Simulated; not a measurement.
Band gaps on a Γ-centred 6×6×6 mesh, computed with r²SCAN (all-electron LAPW, point nucleus), no spin polarisation, no spin–orbit coupling.

Problem. Which crystal has a gap of 1.13 eV, direct?
A. CeO2 (fluorite, a = 5.460 Å)
B. MgO (rock salt, a = 4.250 Å)
C. TePb (rock salt, a = 6.570 Å)
D. LuN (rock salt, a = 4.760 Å)
E. ZnSe (zinc blende, a = 5.740 Å)
F. CuI (zinc blende, a = 6.090 Å)

Solution. C. TePb 1.13 eV, direct; CeO2 2.31 eV, indirect; ZnSe 1.71 eV, direct; LuN 0.25 eV, indirect; CuI 1.57 eV, direct; MgO 5.36 eV, direct.

A gap read on the mesh is an upper bound of this method's gap, since the mesh can miss a band edge. Spin–orbit coupling is left out; with heavy elements it can shift the gap and split levels by tenths of an eV. Semilocal functionals give gaps that mostly lie well below measured ones.
